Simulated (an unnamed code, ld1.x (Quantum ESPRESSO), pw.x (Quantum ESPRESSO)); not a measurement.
## Equation-of-state test of one ultrasoft potential (caesium)

```json
{"Element": "caesium", "Generator": "ld1.x (Quantum ESPRESSO) 7.5", "Type": "ultrasoft", "Functional": "PBE", "Relativity": "scalar-relativistic", "Frozen core": "[Kr] 4d10", "Valence charge": "9", "Reference configuration": "5s2 5p6 5d0 6s0.5 6p0.5", "Partial waves": "5s (bound): rcut 3.00, rcutus 3.60 bohr; 6s (bound): rcut 3.00, rcutus 3.60 bohr; 5p (bound): rcut 2.75, rcutus 3.60 bohr; 6p (bound): rcut 2.75, rcutus 3.60 bohr; 5d (bound, empty): rcut 4.00, rcutus 4.65 bohr; 5d channel at 2.85 Ry: rcut 4.00, rcutus 4.65 bohr", "Local potential": "all-electron potential smoothed inside 4.10 bohr (lloc = -2)", "Core correction": "a·sin(br)/r model core inside 1.90 bohr", "Augmentation charge": "PSQ, inside the norm-conserving radii"}
```

Atomic tests: cutoffs needed: 6 Ry and 10 Ry (the cutoffs (Ry, on a coarse ladder) from which the occupation-weighted sum of valence levels, in a spherical-Bessel basis at the reference potential, stays within 10 and 1 mRy of its value at 400 Ry); ghost test: no extra level below or beside the all-electron valence levels (s, p, d, f tested) (spherical-Bessel basis up to 400 Ry, 20 bohr box); configuration tests: test run stopped at test 1 of 7 (negative rho).

Crystal test: fcc Cs in pw.x 7.5, no spin, 8³ k-points, Fermi–Dirac smearing 0.01 Ry, cutoffs 40/320 Ry. The reference is all-electron LAPW (unnamed code) with the same functional, mesh and smearing; V0 and B0 come from Birch–Murnaghan fits to the pressures at five volumes. Errors are pseudo minus all-electron; Δ is the rms difference of the E(V) curves that follow from these fits, minima aligned, over ±6 % about the mean V0. Mesh and smearing are coarse, so the numbers serve the comparison and aren't converged zero-temperature values; the lattice is a test structure that the element need not adopt.

```
V (Å³/atom)  P all-electron (GPa)  P pseudo (GPa)
    111.667                  0.11            0.18
    114.605                  0.05            0.11
    117.544                 -0.00            0.06
    120.483                 -0.04            0.01
    123.421                 -0.08           -0.04
```

All-electron: a0 = 7.776 Å (V0 = 117.54 Å³/atom), B0 = 1.9 GPa.

Pseudopotential: mean pressure error (GPa): +0.06; a0 (Å): 7.849; a0 error (%): +0.94; B0 error (%): +1.9; Δ (meV/atom): 1.4. This is a poor potential for the solid. Atomic configuration tests: test run stopped at test 1 of 7 (negative rho).

At the middle volume, how do free energy and pressure move when the wave cutoff is lowered (ecutrho held at 320 Ry)?

```json
{"cutoff (Ry)": "18", "shift of F (meV/atom)": "+0.4", "shift of P (GPa)": "-0.00"}
{"cutoff (Ry)": "24", "shift of F (meV/atom)": "+0.1", "shift of P (GPa)": "-0.00"}
{"cutoff (Ry)": "32", "shift of F (meV/atom)": "+0.0", "shift of P (GPa)": "+0.00"}
```

The run at the middle volume (29 k-points, 13 iterations) took about 49 s on one core of a shared host (Neoverse-V2, 96 threads, 742 GiB, load 77).
